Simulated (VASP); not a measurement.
**HfO2: formation energy of Mg on the O site**

Aim: the formation energy and local structure of Mg on the O site in HfO2. The start is a cell from a database of measured crystal structures.

Method: PBE; plane waves and PAW (Hf, O), in the first sound run; inputs show where later runs differ, in VASP 6.6.1.

### 1. The host crystal

Symmetry: Fm-3m, No. 225, cubic system. Conventional cell: a = 5.115 Å, b = 5.115 Å, c = 5.115 Å, α = 90.00°, β = 90.00°, γ = 90.00°. Nearest to Hf lie 8 O at 2.21 Å. Nearest to O lie 4 Hf at 2.21 Å. Farther neighbours and most contacts between anions are not listed.

Coordinates:

```cif
data_structure
_symmetry_space_group_name_H-M 'Fm-3m'
_symmetry_Int_Tables_number 225
_cell_length_a 5.1150
_cell_length_b 5.1150
_cell_length_c 5.1150
_cell_angle_alpha 90.000
_cell_angle_beta 90.000
_cell_angle_gamma 90.000
_cell_volume 133.82
loop_
_atom_site_label
_atom_site_type_symbol
_atom_site_symmetry_multiplicity
_atom_site_Wyckoff_symbol
_atom_site_fract_x
_atom_site_fract_y
_atom_site_fract_z
_atom_site_occupancy
Hf1 Hf 4 a 0.00000 0.00000 0.00000 1
O1 O 8 c 0.25000 0.25000 0.75000 1
```

### 2. Relaxing the host crystal

The later steps need the crystal at this functional's own lattice; a raised cutoff keeps the stress reliable while the cell changes.

File INCAR:

```
SYSTEM = HfO2
PREC = Accurate
ENCUT = 520
EDIFF = 1E-06
NELM = 120
ISMEAR = 0
SIGMA = 0.05
LREAL = .FALSE.
ALGO = Normal
GGA = PE
NBANDS = 14
LORBIT = 11
LWAVE = .FALSE.
LCHARG = .FALSE.
KPAR = 4
IBRION = 2
NSW = 40
ISIF = 3
EDIFFG = -0.02
POTIM = 0.4
```

File POSCAR:

```
HfO2
1.0
    0.0000000000      2.5575000000      2.5575000000
    2.5575000000      0.0000000000      2.5575000000
    2.5575000000      2.5575000000      0.0000000000
Hf O
1 2
Direct
    0.0000000000      0.0000000000      0.0000000000
    0.7500000000      0.7500000000      0.7500000000
    0.2500000000      0.2500000000      0.2500000000
```

File KPOINTS:

```
Automatic mesh
0
Gamma
6 6 6
0 0 0
```

PAW data sets: Hf and O (PBE family, release 64).

Launch:

```
> mpirun -np 4 vasp_std
```

What it wrote:

```text
[banner, memory and clock lines left out]
running    4 mpi-ranks, on    1 nodes
 distrk:  each k-point on    1 cores,    4 groups
 distr:  one band on    1 cores,    1 groups

 POSCAR found type information on POSCAR HfO
 POSCAR found :  2 types and       3 ions
 LDA part: xc-table for (Slater+PW92), standard interpolation
 POSCAR, INCAR and KPOINTS ok, starting setup
 FFT: planning ... GRIDC
 FFT: planning ... GRID_SOFT
 FFT: planning ... GRID
 WAVECAR not read
 entering main loop
       N       E                     dE             d eps       ncg     rms          rms(c)
DAV:   1     0.649368214388E+02    0.64937E+02   -0.79937E+03   448   0.104E+03
DAV:   2    -0.322939579803E+02   -0.97231E+02   -0.91628E+02   682   0.225E+02
DAV:   3    -0.362266870878E+02   -0.39327E+01   -0.39178E+01   556   0.452E+01
DAV:   4    -0.362517571250E+02   -0.25070E-01   -0.25063E-01   538   0.414E+00
DAV:   5    -0.362520803497E+02   -0.32322E-03   -0.32321E-03   550   0.392E-01    0.221E+01
DAV:   6    -0.305697209387E+02    0.56824E+01   -0.16844E+01   502   0.329E+01    0.102E+01
DAV:   7    -0.303931289788E+02    0.17659E+00   -0.40798E-01   490   0.516E+00    0.560E+00
DAV:   8    -0.303012346443E+02    0.91894E-01   -0.16015E-01   454   0.392E+00    0.629E-01
DAV:   9    -0.303007031863E+02    0.53146E-03   -0.63249E-03   598   0.689E-01    0.238E-01
DAV:  10    -0.303011503670E+02   -0.44718E-03   -0.11236E-03   502   0.303E-01    0.740E-02
DAV:  11    -0.303011426027E+02    0.77643E-05   -0.11928E-04   544   0.961E-02    0.203E-02
DAV:  12    -0.303011442051E+02   -0.16024E-05   -0.14760E-05   514   0.282E-02    0.496E-03
DAV:  13    -0.303011440933E+02    0.11180E-06   -0.54657E-07   428   0.648E-03
   1 F= -.30301144E+02 E0= -.30301144E+02  d E =-.303011E+02
 curvature:   0.00 expect dE= 0.000E+00 dE for cont linesearch  0.000E+00
 trial: gam= 0.00000 g(F)=  0.325E-49 g(S)=  0.942E-01 ort = 0.000E+00 (trialstep = 0.100E+01)
 search vector abs. value=  0.942E-01
 bond charge predicted
       N       E                     dE             d eps       ncg     rms          rms(c)
DAV:   1    -0.306751771107E+02   -0.37403E+00   -0.66025E+00   484   0.249E+01    0.567E+00
DAV:   2    -0.303162241091E+02    0.35895E+00   -0.13560E+00   478   0.100E+01    0.230E+00
DAV:   3    -0.303018059950E+02    0.14418E-01   -0.41308E-02   484   0.200E+00    0.136E+00
DAV:   4    -0.302977939614E+02    0.40120E-02   -0.39610E-03   514   0.592E-01    0.135E-01
DAV:   5    -0.302976193586E+02    0.17460E-03   -0.35920E-04   538   0.162E-01    0.354E-02
DAV:   6    -0.302976320634E+02   -0.12705E-04   -0.88977E-05   538   0.696E-02    0.168E-02
DAV:   7    -0.302976308385E+02    0.12250E-05   -0.78837E-06   550   0.224E-02    0.571E-03
DAV:   8    -0.302976310583E+02   -0.21979E-06   -0.13297E-07   296   0.323E-03
   2 F= -.30297631E+02 E0= -.30297631E+02  d E =0.351304E-02
 trial-energy change:    0.003513  1 .order    0.005966   -0.094239    0.106170
 step:   0.4886(harm=  0.4702)  dis= 0.00000  next Energy=   -30.324452 (dE=-0.233E-01)
 bond charge predicted
       N       E                     dE             d eps       ncg     rms          rms(c)
DAV:   1    -0.304239280356E+02   -0.12630E+00   -0.17023E+00   478   0.124E+01    0.295E+00
DAV:   2    -0.303295259696E+02    0.94402E-01   -0.37013E-01   472   0.518E+00    0.121E+00
DAV:   3    -0.303257232805E+02    0.38027E-02   -0.10085E-02   502   0.988E-01    0.701E-01
DAV:   4    -0.303247195225E+02    0.10038E-02   -0.87006E-04   514   0.260E-01    0.395E-02
DAV:   5    -0.303246940111E+02    0.25511E-04   -0.61752E-05   556   0.647E-02    0.124E-02
DAV:   6    -0.303246914322E+02    0.25789E-05   -0.10227E-05   538   0.234E-02    0.683E-03
DAV:   7    -0.303246912334E+02    0.19880E-06   -0.91215E-07   314   0.741E-03
   3 F= -.30324691E+02 E0= -.30324691E+02  d E =-.235471E-01
 curvature:  -0.23 expect dE=-0.352E-06 dE for cont linesearch -0.352E-06
 trial: gam=-0.00397 g(F)=  0.316E-49 g(S)=  0.150E-05 ort = 0.376E-03 (trialstep = 0.898E+00)
 search vector abs. value=  0.124E-09
 reached required accuracy - stopping structural energy minimisation
```

The job ended after 8.2 s (4 MPI ranks of AMD EPYC 7R43, shared host; peak memory 0.54 GiB; 30 s of CPU time).

The logs omit lines about the potential files and the build; timing stands in the text.

Parts of OUTCAR (step 2):

```text
ion  position               nearest neighbor table
   1  0.000  0.000  0.000-   2 2.21   2 2.21   2 2.21   2 2.21   3 2.21   3 2.21   3 2.21   3 2.21

  LATTYP: Found a face centered cubic cell.
 ALAT       =     5.1150000000

 Subroutine GETGRP returns: Found 48 space group operations
 (whereof 48 operations were pure point group operations)

The static configuration has the point symmetry O_h .

 Found     16 irreducible k-points:

   k-points           NKPTS =     16   k-points in BZ     NKDIM =     16   number of bands    NBANDS=     14

   dimension x,y,z NGX =    28 NGY =   28 NGZ =   28
   dimension x,y,z NGXF=    56 NGYF=   56 NGZF=   56

   ENCUT  =  520.0 eV  38.22 Ry    6.18 a.u.   6.72  6.72  6.72*2*pi/ulx,y,z

   NELECT =      16.0000    total number of electrons

 k-points in reciprocal lattice and weights: Automatic mesh
   0.00000000  0.00000000  0.00000000       0.005
   0.16666667  0.00000000  0.00000000       0.037
   0.33333333  0.00000000  0.00000000       0.037
   0.50000000  0.00000000  0.00000000       0.019
   0.16666667  0.16666667  0.00000000       0.028
   0.33333333  0.16666667  0.00000000       0.111
   0.50000000  0.16666667  0.00000000       0.111
  -0.33333333  0.16666667  0.00000000       0.111
  -0.16666667  0.16666667  0.00000000       0.056
[...]
-0.33333333  0.33333333  0.16666667       0.111
  -0.33333333  0.50000000  0.16666667       0.056

 average (electrostatic) potential at core
       1 -36.1258       2 -69.2937       3 -69.2937

 E-fermi :   4.8201

 k-point     1 :       0.0000    0.0000    0.0000
  band No.  band energies     occupation
    ...
      4      -0.8190      2.00000
      5      -0.8190      2.00000
      6       3.9352      2.00000
      7       3.9352      2.00000
      8       3.9352      2.00000
      9       8.3548      0.00000
     10       8.3548      0.00000
     11      10.4121      0.00000
     12      14.9091      0.00000
     13      14.9091      0.00000
    ...

 k-point     2 :       0.1667    0.0000    0.0000
  band No.  band energies     occupation
    ...
      4      -0.5612      2.00000
      5      -0.1157      2.00000
      6       3.1908      2.00000
      7       3.4729      2.00000
      8       3.4729      2.00000
      9       8.8107      0.00000
     10       8.8107      0.00000
     11      11.3476      0.00000
     12      13.8762      0.00000
     13      14.4798      0.00000
    ...

 k-point     3 :       0.3333    0.0000    0.0000
  band No.  band energies     occupation
    ...
      4      -0.0324      2.00000
      5       1.2105      2.00000
      6       2.0206      2.00000
      7       2.8643      2.00000
      8       2.8643      2.00000
      9       9.1719      0.00000
     10       9.1719      0.00000
     11      11.3785      0.00000
     12      13.9614      0.00000
     13      13.9614      0.00000
    ...

  Total       -0.0062296     -0.0062296     -0.0062296      0.0000000      0.0000000      0.0000000
  in kB       -0.3072919     -0.3072919     -0.3072919      0.0000000      0.0000000      0.0000000
  external PRESSURE =      -0.3072919 kB  Pullay stress =       0.0000000 kB

  energy-cutoff  :      520.00
  volume of cell :       32.48
      direct lattice vectors                 reciprocal lattice vectors
    -0.000000000  2.532380781  2.532380781    -0.197442661  0.197442661  0.197442661
     2.532380781 -0.000000000  2.532380781     0.197442661 -0.197442661  0.197442661
     2.532380781  2.532380781 -0.000000000     0.197442661  0.197442661 -0.197442661

 POSITION                                       TOTAL-FORCE (eV/Angst)
 -----------------------------------------------------------------------------------
      0.00000     -0.00000      0.00000        -0.000000     -0.000000      0.000000
      3.79857      3.79857      3.79857         0.000000      0.000000     -0.000000
      1.26619      1.26619      1.26619         0.000000     -0.000000     -0.000000
 -----------------------------------------------------------------------------------
    total drift:                                0.000000      0.000000      0.000000

  FREE ENERGIE OF THE ION-ELECTRON SYSTEM (eV)
  ---------------------------------------------------
  free  energy   TOTEN  =       -30.3246912334 eV

  energy  without entropy=      -30.3246912334  energy(sigma->0) =      -30.32469123

 reached required accuracy - stopping structural energy minimisation

 total charge
# of ion       s       p       d       tot
------------------------------------------
    1        0.468   0.746   1.959   3.173
    2        1.561   3.547   0.000   5.108
    3        1.561   3.547   0.000   5.108
--------------------------------------------------
tot          3.590   7.840   1.959  13.389

[... 3 further parts left out ...]
```

The gap is read on the k-mesh alone, so it is an upper bound where the band edges lie off the mesh. The data set Hf keeps the semicore shell frozen, which is cheaper and a little less accurate. The run keeps the 48 symmetry operations of its start, so it cannot find a distortion of lower symmetry.

The steps of the relaxation:

```csv
step,energy less that of the first step (eV),largest force (eV/Å),pressure (GPa),volume (Å³)
1,0.0000,0.0000,-7.48,33.46
2,0.0035,0.0000,8.96,31.48
3,-0.0235,0.0000,-0.03,32.48
```

```csv
"conventional cell, symmetrised",before,after,change
a (Å),5.115,5.065,-1.0 %
b (Å),5.115,5.065,-1.0 %
c (Å),5.115,5.065,-1.0 %
volume (Å³/atom),11.15,10.83,-2.9 %
```

The relaxed structure:

```xyz
3
Lattice="0.0000 2.5324 2.5324 2.5324 0.0000 2.5324 2.5324 2.5324 0.0000" Properties=species:S:1:pos:R:3 pbc="T T T"
Hf    0.0000    0.0000    0.0000
O     3.7986    3.7986    3.7986
O     1.2662    1.2662    1.2662
```

A gap read on the k-mesh alone can miss the band edges.

Numbers from this step:

* electronic cycles: 28
* electrons: 16
* free energy (TOTEN): -30.32 eV
* Fermi energy: 4.820 eV
* labelled metallic, from the levels on this mesh: no
* gap on the k-mesh: 3.760 eV
* least direct gap on the k-mesh: 3.760 eV

The run ended after 3 ionic steps, 0.024 eV below its first step, once forces and stress met EDIFFG = -0.02.

[end of part 1 of 10]

[Lines on the potential files, build, host, timing and source positions are cut from VASP's logs without a mark.]

[Logs are printed without paths, hosts, clocks, repeated set-up lines and the standing remarks that a program may print on its own settings, such as how far it seeks lower states.]

[Hosts, paths, dates, database ids (printed as entryN), source tags and the programs' standing remarks are cut or masked in the printed files.]

[In band tables of VASP the shares of atoms and orbitals are scaled to a sum of 1 inside the atoms' spheres.]

[Runs that stopped without an error message from VASP are left out.]
